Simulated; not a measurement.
A plane-wave DFT run (scalar-relativistic PAW potentials unless the input names others): input and command.

```yaml
crystal:
  lattice:
    - [2.3287536379, 1.3445065397, 6.261390567]
    - [-2.3287536379, 1.3445065397, 6.261390567]
    - [0.0, -2.6890130794, 6.261390567]
  atoms:
    - { symbol: Ta, position: [0.8318775774, 0.8318775774, 0.8318775774] }
    - { symbol: Ta, position: [0.1681224226, 0.1681224226, 0.1681224226] }
    - { symbol: Be, position: [0.8764424338, 0.8764424338, 0.3863422425] }
    - { symbol: Be, position: [0.8764424338, 0.3863422425, 0.8764424338] }
    - { symbol: Be, position: [0.3863422425, 0.8764424338, 0.8764424338] }
    - { symbol: Be, position: [0.1235575662, 0.1235575662, 0.6136577575] }
    - { symbol: Be, position: [0.1235575662, 0.6136577575, 0.1235575662] }
    - { symbol: Be, position: [0.6136577575, 0.1235575662, 0.1235575662] }
    - { symbol: Al, position: [0.5736022748, 0.5736022748, 0.5736022748] }
    - { symbol: Al, position: [0.4263977252, 0.4263977252, 0.4263977252] }
basis:
  ecutwfc: 420
kpoints:
  mp_grid: { grid: [12, 12, 12] }
hamiltonian:
  xc: pbe
scf:
  occupations: { method: gaussian, width: 0.1 }
output:
  forces: true
  eigenvalues: true
  stress: true
total_charge: -1
```

```bash
dft run input.yaml --threads 1 --pin off --max-ram 2560MiB --backend cpu --events-out ev --progress --plain --runs-dir out
```

Abridged log:
```
Basis set: ecut = 420 eV, 2295 PW (Γ), FFT grids on a1−a3, a2−a3, a3, exchange–correlation on 64×64×96 points (8 copies of the dense FFT grid, shifted against one another)
Bands: 33, of which v1, the nominal top of the filled ones, is band 23 counted from 1 (22 counted from 0)
Symmetry: 12 space group operations
k-points: 189 of 1728
SCF iter   1: F=—  HF=-21487.278949 eV  |F-HF|=—  |Δ(HF+E_count)|=         —  Δρ=5.40e-2  dr2=1.75e1  ethr=1.77e-3  ⟨swp⟩=9.2  Hψ=38409  notcnv=0  defer=59
SCF iter   2: F=—  HF=-21485.047208 eV  |F-HF|=—  |Δ(HF+E_count)|=    2.23e0  Δρ=1.37e-2  dr2=1.26e0  ethr=1.77e-3  ⟨swp⟩=3.0  Hψ=14219  notcnv=0  defer=610
SCF iter   3: F=—  HF=-21484.890202 eV  |F-HF|=—  |Δ(HF+E_count)|=   1.57e-1  Δρ=4.08e-3  dr2=5.16e-2  ethr=1.77e-3  ⟨swp⟩=2.5  Hψ=8723  notcnv=0  defer=627
SCF iter   4: F=—  HF=-21484.882289 eV  |F-HF|=—  |Δ(HF+E_count)|=   7.91e-3  Δρ=8.22e-4  dr2=1.51e-3  ethr=1.15e-4  ⟨swp⟩=2.1  Hψ=8588  notcnv=0  defer=598
SCF iter   5: F=—  HF=-21484.881912 eV  |F-HF|=—  |Δ(HF+E_count)|=   3.77e-4  Δρ=1.53e-4  dr2=4.61e-5  ethr=3.36e-6  ⟨swp⟩=2.2  Hψ=7875  notcnv=0  defer=598
SCF iter   6: F=—  HF=-21484.882004 eV  |F-HF|=—  |Δ(HF+E_count)|=   9.22e-5  Δρ=3.50e-5  dr2=2.81e-6  ethr=1.02e-7  ⟨swp⟩=2.1  Hψ=8521  notcnv=0  defer=598
SCF iter   7: F=-21484.882003 eV  HF=-21484.882003 eV  |F-HF|=1.58e-8  |Δ(HF+E_count)|=   5.42e-7  Δρ=5.17e-6  dr2=3.27e-8  ethr=2.22e-10  ⟨swp⟩=11.5  Hψ=34559  notcnv=0
SCF 1 converged in 7 iterations: F = -21484.882003 eV  dr2 = 3.27e-8
SCF converged after 7 iterations
Free energy (F): -21484.882003 eV
Harris-Foulkes:  -21484.882003 eV  (|F-HF|=1.58e-8)
Internal energy: -21484.862305 eV  (E = F + TS)
E sigma→0 (E₀):  -21484.872154 eV
Entropy (-TS):   -0.019698 eV (-1.970 meV/atom)
Fermi energy:    11.333567 eV
--- Forces (eV/Å), atoms counted from 1 ---
  atom   1  Ta     0.00000000     0.00000000    -0.04664745
  atom   2  Ta     0.00000000     0.00000000     0.04664745
  atom   3  Be     0.00000000     0.04287277    -0.00663295
  atom   4  Be     0.03712891    -0.02143638    -0.00663295
  atom   5  Be    -0.03712891    -0.02143638    -0.00663295
  atom   6  Be     0.00000000    -0.04287277     0.00663295
  atom   7  Be    -0.03712891     0.02143638     0.00663295
  atom   8  Be     0.03712891     0.02143638     0.00663295
  atom   9  Al     0.00000000     0.00000000    -0.11375143
  atom  10  Al     0.00000000     0.00000000     0.11375143
--- Stress (GPa, compression-positive) ---
       -7.760673       0.000000       0.000000
        0.000000      -7.760673       0.000000
        0.000000       0.000000     -10.588932
  P = ⅓ Tr σ = -8.7034 GPa (-87.034 kbar)
```

Apart from outputs, empty bands and the relaxation, which only the reference makes, the input differs from a reference run on usual settings in total_charge: not typed → -1. The reference, at the same geometry, ended its own course with pressure 0.00 GPa, largest force 0.006 eV/Å, no gap on the mesh. This run converged in 7 SCF iterations with a total energy on another zero, pressure -8.70 GPa (with the neutralising background of the charged cell), largest force 0.114 eV/Å, no gap on the mesh.

It took 49 s on 1 thread of Intel(R) Xeon(R) Processor @ 2.70GHz (shared host), peak memory 0.78 GiB.